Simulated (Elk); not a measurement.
## Band table of a virtual crystal with nuclear charges 38.17

```
cell (Å)
  -2.3404 2.3404 2.3404
  2.3404 -2.3404 2.3404
  2.3404 2.3404 -2.3404
atom  nuclear charge  fractional position
  1  38.17  0.0000 0.0000 0.0000
```

The cell is a prototype at a set volume, not relaxed; it needn't be the stable phase.

Computed with Elk 11.2.3 (with local patches); functional PBE, scalar-relativistic. Settings: a Γ-centred 12×12×12 k mesh, Fermi–Dirac smearing of 0.082 eV, R·Kmax = 7.5, lmax = 8, sphere radii Z=38.17 2.60 bohr, no spin polarisation. Methods: all-electron APW+lo with Dirac cores.

Fractional nuclear charges stand for the mean of neighbouring elements (virtual-crystal approximation).

Elk's basis wasn't converged run by run.

Path points, in fractions of the reciprocal vectors: Γ (0.000, 0.000, 0.000), H (0.500, -0.500, 0.500), N (0.000, 0.000, 0.500), P (0.250, 0.250, 0.250). The distance column jumps between branches of the path. Levels in eV from the Fermi level; bands 2 to 10, counted from the lowest band of the run. The gap is zero.

```
# k(1/Å) point b2 b3 b4 b5 b6 b7 b8 b9 b10
0.000 Γ -19.31 -19.31 -19.31 -3.84 2.20 2.20 2.20 3.57 3.57
0.134 - -19.32 -19.32 -19.32 -3.75 2.16 2.16 2.25 3.38 3.64
0.268 - -19.34 -19.33 -19.33 -3.48 2.07 2.07 2.39 2.89 3.80
0.403 - -19.37 -19.34 -19.34 -3.06 1.98 1.98 2.28 2.62 4.00
0.537 - -19.40 -19.36 -19.36 -2.51 1.66 1.96 1.96 2.93 4.06
0.671 - -19.43 -19.39 -19.39 -1.87 1.08 2.02 2.02 3.30 3.77
0.805 - -19.45 -19.41 -19.41 -1.22 0.59 2.21 2.21 3.28 3.72
0.940 - -19.46 -19.44 -19.44 -0.68 0.20 2.51 2.51 2.96 4.14
1.074 - -19.47 -19.45 -19.45 -0.39 -0.09 2.93 2.93 3.06 4.52
1.208 - -19.47 -19.46 -19.46 -0.32 -0.26 3.42 3.42 3.47 4.80
1.342 H -19.47 -19.47 -19.47 -0.32 -0.32 3.74 3.74 3.74 4.90
1.478 - -19.47 -19.46 -19.46 -0.30 -0.28 3.18 3.39 3.77 4.92
1.614 - -19.48 -19.45 -19.44 -0.24 -0.19 2.40 2.80 3.87 4.97
1.749 - -19.49 -19.44 -19.41 -0.21 -0.15 1.95 2.22 3.98 5.05
1.885 - -19.51 -19.42 -19.38 -0.46 -0.03 1.72 2.04 4.06 5.14
2.020 - -19.52 -19.40 -19.34 -0.81 0.09 1.34 2.52 4.08 5.22
2.156 - -19.53 -19.39 -19.32 -1.06 0.18 1.11 3.10 4.06 5.28
2.291 N -19.53 -19.38 -19.31 -1.16 0.22 1.03 3.41 4.06 5.30
2.427 - -19.52 -19.38 -19.31 -1.39 0.36 1.07 3.44 3.98 4.93
2.563 - -19.49 -19.37 -19.31 -1.92 0.67 1.20 3.46 3.82 4.23
2.698 - -19.45 -19.36 -19.31 -2.51 1.08 1.40 3.37 3.54 3.68
2.834 - -19.40 -19.34 -19.31 -3.05 1.54 1.66 2.97 3.27 3.60
2.969 - -19.35 -19.33 -19.31 -3.48 1.92 1.94 2.55 3.28 3.57
3.105 - -19.32 -19.32 -19.31 -3.74 2.12 2.15 2.29 3.45 3.57
3.241 Γ -19.31 -19.31 -19.31 -3.84 2.20 2.20 2.20 3.57 3.57
3.377 - -19.33 -19.31 -19.31 -3.74 2.13 2.13 2.30 3.51 3.51
3.514 - -19.36 -19.32 -19.32 -3.47 1.89 1.89 2.60 3.44 3.44
3.651 - -19.40 -19.32 -19.32 -3.04 1.53 1.53 3.08 3.48 3.48
3.788 - -19.45 -19.34 -19.34 -2.47 1.15 1.15 3.61 3.61 3.72
3.924 - -19.48 -19.35 -19.35 -1.80 0.82 0.82 3.78 3.78 4.38
4.061 - -19.49 -19.37 -19.37 -1.09 0.56 0.56 3.94 3.94 4.57
4.198 - -19.47 -19.39 -19.39 -0.39 0.38 0.38 3.76 4.06 4.06
4.335 - -19.44 -19.41 -19.41 0.12 0.27 0.27 3.16 4.12 4.12
4.403 P -19.42 -19.42 -19.42 0.24 0.24 0.24 3.08 4.13 4.13
4.471 - -19.43 -19.43 -19.40 0.21 0.21 0.25 3.15 4.12 4.12
4.608 - -19.45 -19.45 -19.36 0.12 0.18 0.18 3.58 4.03 4.03
4.745 - -19.46 -19.46 -19.34 0.06 0.15 0.15 3.84 3.84 4.08
4.882 - -19.47 -19.47 -19.34 0.10 0.10 0.19 3.61 3.61 4.51
5.019 - -19.47 -19.47 -19.36 0.03 0.03 0.58 3.44 3.44 4.84
5.155 - -19.47 -19.47 -19.40 -0.08 -0.08 1.23 3.38 3.38 5.10
5.292 - -19.47 -19.47 -19.43 -0.20 -0.20 2.09 3.46 3.46 5.25
5.429 - -19.47 -19.47 -19.46 -0.29 -0.29 3.07 3.63 3.63 5.08
5.566 H -19.47 -19.47 -19.47 -0.32 -0.32 3.74 3.74 3.74 4.90
6.728 P -19.42 -19.42 -19.42 0.24 0.24 0.24 3.08 4.13 4.13
6.795 - -19.44 -19.42 -19.40 0.18 0.19 0.29 3.15 4.12 4.13
6.929 - -19.47 -19.41 -19.37 -0.17 0.15 0.46 3.56 4.09 4.11
7.064 - -19.50 -19.40 -19.34 -0.60 0.16 0.67 3.62 4.09 4.62
7.198 - -19.52 -19.39 -19.32 -0.95 0.19 0.88 3.50 4.06 5.37
7.332 - -19.53 -19.39 -19.31 -1.13 0.21 1.01 3.42 4.05 5.32
7.399 N -19.53 -19.38 -19.31 -1.16 0.22 1.03 3.41 4.06 5.30
```

Timing: the Elk run behind this took 11 s (wall time) on one thread of Arm Neoverse V2. Command: `OMP_NUM_THREADS=1 elk`. The host was shared, so the time is rough.
